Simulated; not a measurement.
**Two states of MnCo2Sn**

```
CELL_PARAMETERS angstrom
4.32337 0.00000 0.00000
2.15466 3.72934 0.00000
0.00000 0.00000 22.91797
ATOMIC_POSITIONS crystal
Sn 0.56264 0.52159 0.37089
Sn 0.85747 0.89796 0.52610
Mn 0.16109 0.17575 0.43061
Mn 0.55725 0.49941 0.59879
Co 0.56024 0.51943 0.47681
Co 0.90229 0.79712 0.62911
Co 0.82831 0.85742 0.40499
Co 0.21793 0.20292 0.56548
```

Single point with PBE, with U_eff = 5.03 eV on Co d, U_eff = 5.76 eV on Mn d (all-electron-ortho-atomic projectors), dipole correction along c. Cutoff 420 eV, PAW datasets, 5×5×1 (shifted by 0.5, 0, 0 steps) k mesh, methfessel-paxton filling (width 0.1326 eV).

State A: Mn3 up, Mn4 up, Co5 up, Co6 up, Co7 up, Co8 up (collinear spin). State B: Mn3 up, Mn4 down, Co5 up, Co6 down, Co7 up, Co8 down (collinear spin).

Task: Which state is lower, and how do they differ?

Result: State B is lower by 8.0 meV an atom at zero smearing. So small a gap isn't resolved on this mesh where a state is a metal.

```
state  free energy (meV/atom)  largest moment in a small sphere (μB)  net moment (μB/cell)  gap on mesh (eV)  pressure (GPa)  largest force (eV/Å)
    A                     8.0                                   4.29                 16.72             metal             7.0                  4.25
    B                     0.0                                   4.30                  0.79             metal             6.9                  4.40
```

Origin: a slab in vacuum, so it need not be a known compound. Caveats: the exchange-correlation potential is rough where the density is thin; the k mesh is coarse if the cell is a metal; atoms or cell far from equilibrium; stress is the mean over slab and vacuum.

Time and hardware: of two timed runs behind this (inputs of 8 atoms), the shorter took 5.8 min of wall time and the longer 11 min, on one thread (processor not recorded). The program was a development build.
